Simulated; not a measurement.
In₂BiSb (ordering on zincblende): the band gap by level of theory

All numbers come from a plane-wave code. The cell comes from a prototype generator: it can be a known phase or a hypothetical one. No magnetic order is allowed.

In₂BiSb, ordered on the zincblende lattice (I-42d) with 8 atoms a cell, relaxed with r2SCAN. Around Sb lie 4 In at 2.85 Å; around In lie 2 Sb at 2.85 Å and 2 Bi at 2.92 Å; around Bi lie 4 In at 2.92 Å.

Space group I-42d (No. 122). a = 6.657 Å, b = 6.657 Å, c = 13.304 Å, α = 90.00°, β = 90.00°, γ = 90.00°
```json
{"atom": "Sb", "site": "4a", "symmetry": "-4..", "x": "0.0000", "y": "0.5000", "z": "0.2500"}
{"atom": "In", "site": "8d", "symmetry": ".2.", "x": "0.2588", "y": "0.7500", "z": "0.6250"}
{"atom": "Bi", "site": "4b", "symmetry": "-4..", "x": "0.5000", "y": "0.0000", "z": "0.2500"}
```

Band edges at fixed r2SCAN geometry:
```csv
level,k mesh,gap (eV),kind,edges,least direct gap (eV)
PBE,6×6×6,0.01,direct,Γ,0.01
PBE+SOC,6×6×6,none (overlap 0.29),–,–,–
r2SCAN,6×6×6,0.01,direct,Γ,0.01
```
All runs use a smearing of 0.02 eV.
Wave cutoffs: 420 eV, 500 eV (r2SCAN).

r2SCAN gives a direct gap of 0.01 eV at Γ. (This is within a few times the smearing of 0.02 eV, so the filling near the edges can be smeared.) Spin-orbit coupling changes the PBE gap by -0.301 eV, and no gap is left. With so small a gap spin-orbit coupling can invert the bands, which the size of the gap doesn't show: the edges may have crossed and parted again.

The levels disagree on the kind of gap: direct with PBE, r2SCAN; no gap with PBE+SOC.

Only the levels marked +SOC include spin-orbit coupling.

Overlapping bands make a metal at that level, for which these meshes are coarse; small forces, stresses and energy differences are uncertain. A small overlap in a semilocal functional can be an artefact that a hybrid or GW lifts.

Cost: 5 timed runs behind this (inputs of 8 atoms) took 15 s to 2.9 min of wall time each (median 53 s), on 2 threads of AMD EPYC 7R13 (Zen 3), plus one NVIDIA H100 GPU for one of the runs. For example: r2SCAN single point, 50 s on 2 threads; PBE band structure, 53 s on 2 threads; PBE relaxation, 99 s on 2 threads; r2SCAN relaxation, 2.9 min on 2 threads. Each time covers all that its run computed. The hosts were shared, so the times are rough. The program was a development build.
